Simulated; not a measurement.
## Na vacancy in NaGdS2, calculated

Computed with a plane-wave PAW code (scalar-relativistic, PAW set soft_2): PBE+U (Gd 6 eV), collinear spin, 420 eV cutoff, k-mesh 2×2×2.

The relaxed host crystal (Kohn–Sham gap 1.98 eV):

```
CELL_PARAMETERS angstrom
2.01853 1.16540 6.69070
-2.01853 1.16540 6.69070
0.00000 -2.33080 6.69070
ATOMIC_POSITIONS crystal
Na 0.50000 0.50000 0.50000
Gd 0.00000 0.00000 0.00000
S 0.25705 0.25705 0.25705
S 0.74295 0.74295 0.74295
```

Supercell of 16 atoms, rows of the matrix [[0,-2,2],[-2,0,2],[-1,-1,1]] times the cell vectors; Na vacancy at (0.500, 0.500, 0.500) in fractions of the cell above. Atoms are relaxed at the host's cell, from a start shaken by 0.03 Å near the defect. The cell loses 1 of its 4 Na, so this is a heavily defective crystal.

Distances from the empty Na site (Å), by shell of the perfect crystal:

```
shell  perfect crystal  relaxed, charge 0
  6 S             2.95               2.98
```

| charge | moment of the cell (μB) | gap of the cell on the mesh (eV) | carriers |
| --- | --- | --- | --- |
| 0 | 27.00 | 0.00 | in a band of the host or near its edge |

On this mesh the host's own supercell has a gap of 1.98 eV.

Problem. What do these numbers say about the valence and the carriers?

Solution. At charge 0 a carrier lies in a band of the host or at its edge (levels aligned by the semicore states), so it isn't shown to be bound to the defect (semilocal functionals spread carriers too far and can miss a bound one), and no level is taken from that state. At charge 0 the unpaired electrons sit on atoms with moments (μB): 4 Gd of 6.97.

No formation energy is given, since the neutral cell holds a carrier in a band.

Caveats: bands were filled unevenly over the k points at some point of the run; open f or d shells may hold a state above the lowest; semilocal functionals make gaps too small, which shifts levels too; small supercell, so energies and levels can be off by tenths of an eV; one random start near the defect, so other minima are possible.

Cost: 5 of the runs behind this (inputs of 4 to 16 atoms) took 5.7 to 21 s of wall time each (median 9.9 s), on 8 threads of Arm Neoverse V2. Among them: PBE+U single point (16 atoms), 5.7 s; PBE+U cell relaxation (2 runs, 4 atoms), 9.9 to 15 s each; PBE+U relaxation (15 atoms), 21 s. Launch command: `dft run input.yaml --threads 8 --pin off --max-ram 14336MiB --backend cpu --events-out ev --progress --plain --runs-dir out`. Each time covers all that its run computed. The machines were shared with other jobs. The program was a development build.
